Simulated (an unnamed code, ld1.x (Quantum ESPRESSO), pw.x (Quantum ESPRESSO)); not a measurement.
# Equation-of-state test of one TM potential (Pd)

ld1.x (Quantum ESPRESSO) 7.5 input, shortened:

```
&input
   title='Pd', zed=46., rel=1, dft='PBE', iswitch=3,
   config='[Kr] 4d10 5s0 5p0'
 /
 &inputp
   pseudotype=2, tm=.true., lloc=0,
   nlcc=.false.
 /
3
5P  2  1   0.00   0.00  4.20  4.20  0.0
4D  3  2  10.00   0.00  1.60  1.60  0.0
5S  1  0   0.00   0.00  2.75  2.75  0.0
 &test
   configts(1)='4d10 5s0 5p0'
 /
```

Crystal test: diamond Pd in pw.x 7.5, no spin, 8³ k-points, Fermi–Dirac smearing 0.01 Ry, cutoffs 110/440 Ry. The reference is all-electron LAPW (unnamed code) with the same functional, mesh and smearing; V0 and B0 come from Birch–Murnaghan fits to the pressures at five volumes. Errors are pseudo minus all-electron; Δ is the rms difference of the E(V) curves that follow from these fits, minima aligned, over ±6 % about the mean V0. Mesh and smearing are coarse, so the numbers serve the comparison and aren't converged zero-temperature values; the lattice is a test structure that the element need not adopt.

All-electron: a0 = 5.812 Å (V0 = 24.55 Å³/atom), B0 = 66.1 GPa.

Task: How far does the potential miss the all-electron equation of state?

Result: mean pressure error (GPa): +4.22. The pressure does not cross zero within the volumes sampled, so no fit is given. The largest radius (4.20 bohr) exceeds half the bond length (2.38 bohr), so the spheres overlap, which is one possible source of error among others. This is a poor potential for the solid. Atomic configuration tests: 1 of 7 tests not solved or not reliable.

```csv
V (Å³/atom),P all-electron (GPa),P pseudo (GPa)
23.270,4.07,9.39
23.883,1.95,6.64
24.495,0.14,4.29
25.107,-1.41,2.27
25.720,-2.72,0.55
```

Task: At the middle volume, how do free energy and pressure move when the wave cutoff is lowered (ecutrho kept at four times it)?

Result:

```tsv
cutoff (Ry)	shift of F (meV/atom)	shift of P (GPa)
50	+991.5	-39.91
66	+33.3	-1.90
88	+9.9	-0.02
```

The run at the middle volume (29 k-points, 9 iterations) took about 42 s on one core of a shared host (Neoverse-V2, 32 threads, 247 GiB, load 13).
